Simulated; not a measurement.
# InGa2N3: the band gap up the ladder of functionals

An exercise on one series of results from a longer session: the logs are not shown, and one member is left open.

Program: an electronic-structure code. PAW datasets, plane waves. The cell comes from a prototype generator: it can be a known phase or a hypothetical one. Spin polarisation is off.

### Starting point

The cell was relaxed beforehand with r2SCAN.

Space group Imm2 (No. 44), orthorhombic; a = 3.280 Å, b = 9.893 Å, c = 4.676 Å in the conventional setting, 12.64 Å³ an atom. Ga has 4 N at 1.94–1.97 Å; N has 3 Ga at 1.95–1.97 Å and 1 In at 2.16 Å; In has 4 N at 2.13–2.16 Å; N has 2 Ga at 1.94 Å and 2 In at 2.13 Å.

The structure in full:

```
Ga N In
1.0
    -1.64019    4.94653    2.33784
     1.64019   -4.94653    2.33784
     1.64019    4.94653   -2.33784
Ga N In
2 3 1
Cartesian
  1.6402 1.6771 2.3421
  0.0000 3.2694 0.0043
  0.0000 1.7693 1.2531
  1.6402 3.1773 -1.0848
  0.0000 4.9465 0.9828
  0.0000 0.0000 0.0093
```

The first run:

Input file input.yaml:

```yaml
crystal:
  lattice:
    - [-1.6401866696, 4.9465333393, 2.3378401923]
    - [1.6401866696, -4.9465333393, 2.3378401923]
    - [1.6401866696, 4.9465333393, -2.3378401923]
  atoms:
    - { symbol: Ga, position: [0.670444664, 1.0009181856, 0.6695264784] }
    - { symbol: "N", position: [0.4468350461, 0.2679947543, 0.1788402918] }
    - { symbol: Ga, position: [0.3313917072, 0.0009181856, 0.3304735216] }
    - { symbol: "N", position: [0.0891544625, 0.2679947543, 0.8211597082] }
    - { symbol: In, position: [0.0019870994, 0.0019870994, 0.0] }
    - { symbol: "N", position: [0.7101870208, 0.2101870208, 0.5] }
kpoints:
  mp_grid: { grid: [10, 10, 10] }
  band_path:
    path:
      - [[0.0, 0.0, 0.0], [0.5, -0.5, 0.5], [0.2774868317061, -0.2774868317061, 0.7225131682939]]
      - [[-0.2774868317061, 0.2774868317061, 0.2774868317061], [0.0, 0.0, 0.0], [0.3058428749822, 0.3058428749822, -0.3058428749822]]
      - [[0.6941571250178, -0.3058428749822, 0.3058428749822], [0.5, -0.5, 0.5]]
      - [[0.0, 0.0, 0.0], [2.413480232982e-17, 0.5, 4.65441905916e-17], [0.25, 0.25, 0.25], [0.5, -1.231927346533e-16, 1.717424527117e-17], [0.0, 0.0, 0.0], [2.926778093626e-17, -1.512205320632e-18, 0.5], [0.25, 0.25, 0.25]]
    npoints: 10
hamiltonian:
  xc: pbe
scf:
  occupations: { method: fermi_dirac, width: 0.02 }
  n_extra_bands: 5
output:
  forces: true
  stress: true
  eigenvalues: true
```

Launch:

```console
> dft run input.yaml --threads 4 --pin off --max-ram 6451MiB --backend cpu --events-out ev --progress --plain --runs-dir out
```

Among the steps run: Band structure with PBE; Single point with r2SCAN; Single point with HSE06; Single point with PBE+SOC; Single point with PBE0.

One table of the session follows, with a row left open; its other results are not shown here.

| level | gap (eV) |
| --- | --- |
| PBE | 0.72 |
| r2SCAN | 1.06 |
| HSE06 | ? |
| PBE+SOC | 0.72 |
| PBE0 | 2.47 |

Q: Estimate the row for HSE06 from the others.

The run gave: gap (eV): 1.82. In the column «gap (eV)» it lies between r2SCAN (1.06) and PBE0 (2.47).

Meshes: PBE 10×10×10, r2SCAN 10×10×10, HSE06 6×6×6, PBE+SOC 10×10×10, PBE0 6×6×6

In words: PBE gives the least gap, 0.72 eV, and PBE0 the largest, 2.47 eV. PBE reaches 40 % of the HSE06 value, and r2SCAN 58 %. PBE0 lies 0.65 eV above HSE06, which differs from it by screening the long-range exchange.

To keep in mind: Warnings in the runs' records: stress scf threshold loose, stress exchange threshold loose.

Cost: 5 timed runs behind this (inputs of 6 atoms) took 14 s to 3.4 min of wall time each (median 95 s), on 4 threads of Arm Neoverse V2. For example: PBE band structure, 14 s; r2SCAN single point, 26 s; PBE0 single point, 3.3 min; HSE06 single point, 3.4 min. Each time covers all that its run computed. The hosts were shared, and the program was a development build.
